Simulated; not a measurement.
**Two runs on Gd**

The cell is built from the sc type as a first guess.

First run: DFT, PBE, PAW with the program's default frozen-core files, scalar-relativistic.

Command: `dft run input.yaml --threads 1 --pin off --max-ram 3072MiB --backend cpu --events-out ev --progress --plain --runs-dir out` The run took about 19 s on 1 thread of a shared machine.

```yaml
crystal:
  lattice:
    - [3.2195088072, 0.0, 0.0]
    - [0.0, 3.2195088072, 0.0]
    - [0.0, 0.0, 3.2195088072]
  atoms:
    - { symbol: Gd, position: [0.0, 0.0, 0.0], spin: 7.0 }
magnetization:
  spin_polarized: true
kpoints:
  mp_grid: { grid: [10, 10, 10] }
scf:
  occupations: { method: fermi_dirac, width: 0.05 }
hamiltonian:
  xc: pbe
  pseudopotentials: { kind: paw }
output:
  forces: true
  stress: true
  write_density: true
  write_potential: true
  elf: true
  volumetric_format: npy
relax:
  f_tol: 0.005
  max_steps: 80
  cell: {}
```

Result: converged; relaxed volume 34.652 Å³/atom; moment 7.87 μB; 31 SCF iterations in all.

Semilocal functionals without a Hubbard term describe localised f shells poorly; where the shell is localised, the real material differs.

No spin–orbit coupling, which matters for the heavy atoms here.

The input is then changed:

```diff
@@ -9,7 +9,8 @@
   spin_polarized: true
 kpoints:
-  mp_grid: { grid: [10, 10, 10] }
+  mp_grid: { grid: [3, 3, 3] }
 scf:
   occupations: { method: fermi_dirac, width: 0.05 }
+  mixing: { preconditioner: ldos }
 hamiltonian:
   xc: pbe
@@ -18,8 +19,4 @@
   forces: true
   stress: true
-  write_density: true
-  write_potential: true
-  elf: true
-  volumetric_format: npy
 relax:
   f_tol: 0.005
```

Question: What does the second run give?

Answer: It converged; energy at zero smearing -183.1 meV/atom from the first run; relaxed volume 31.579 Å³/atom; moment 7.94 μB; 42 SCF iterations in all.
